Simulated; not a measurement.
Level of theory: DFT PBE, scalar-relativistic, plane waves, PAW. All cells share a 420 eV cutoff and Γ-centred k meshes spaced at most about 0.3 Å⁻¹ (2π included). No spin polarisation.

Energies over the elements count from the elements' standard structures at the same level (O₂ as a molecule), with no fitted energy shifts.

These are static total energies at zero pressure. Larger cells and other orderings weren't all tried, so the list isn't exhaustive. Spin–orbit coupling, which can matter for Hf, is left out. Kohn–Sham gaps at this level usually fall short of measured ones.

A search for HfSiO4 gave 14 distinct relaxed structures, 1 of them from databases. Coordination counts O atoms around Hf and Si (those within 1.25 times the shortest such distance or 1.15 times the sum of covalent radii; a plus sign parts nearer from farther groups).

**Question.** Which structure of HfSiO4 came out lowest?

**Answer.** The one with the zircon type, space group I4_1/amd (No. 141), reached from: a cell as deposited in COD. It has a = 6.646 Å, c = 6.014 Å, 11.1 Å³/atom, a gap of 5.33 eV on the mesh. Hf is surrounded by 4 O at 2.14 Å, 4 O at 2.28 Å and 2 Si at 3.01 Å; Si has 4 O at 1.64 Å and 2 Hf at 3.01 Å; around O lie 1 Si at 1.64 Å, 1 Hf at 2.14 Å and 1 Hf at 2.28 Å. Its energy over the elements is −3.138 eV/atom. It is a structure that the Crystallography Open Database (COD) lists.

```
Hf Si O
1.0
    -3.32281    3.32281    3.00690
     3.32281   -3.32281    3.00690
     3.32281    3.32281   -3.00690
Hf Si O
2 2 8
Direct
  0.00000 0.00000 0.00000
  0.75000 0.25000 0.50000
  0.50000 0.50000 0.00000
  0.25000 0.75000 0.50000
  0.13467 0.31888 0.81580
  0.50308 0.31888 0.18421
  0.24692 0.93112 0.31579
  0.61533 0.93112 0.68420
  0.68112 0.86533 0.18421
  0.68112 0.49692 0.81580
  0.06888 0.38467 0.31579
  0.06888 0.75308 0.68420
```

**Question.** How much higher is the P-6m2 structure with 14.5 Å³/atom and coordination Hf 6, Si 2+3 (reached from: random cell)?

**Answer.** 0.40 eV/atom. Its gap on the mesh is 2.36 eV.

**Question.** How much higher is the F222 structure with 11.7 Å³/atom and coordination Hf 8, Si 4 (reached from: random cell)?

**Answer.** 0.75 eV/atom. Its gap on the mesh is 0.97 eV.

Some structure types and database cells were kept out of the candidates from the start, so a known form may be missing.
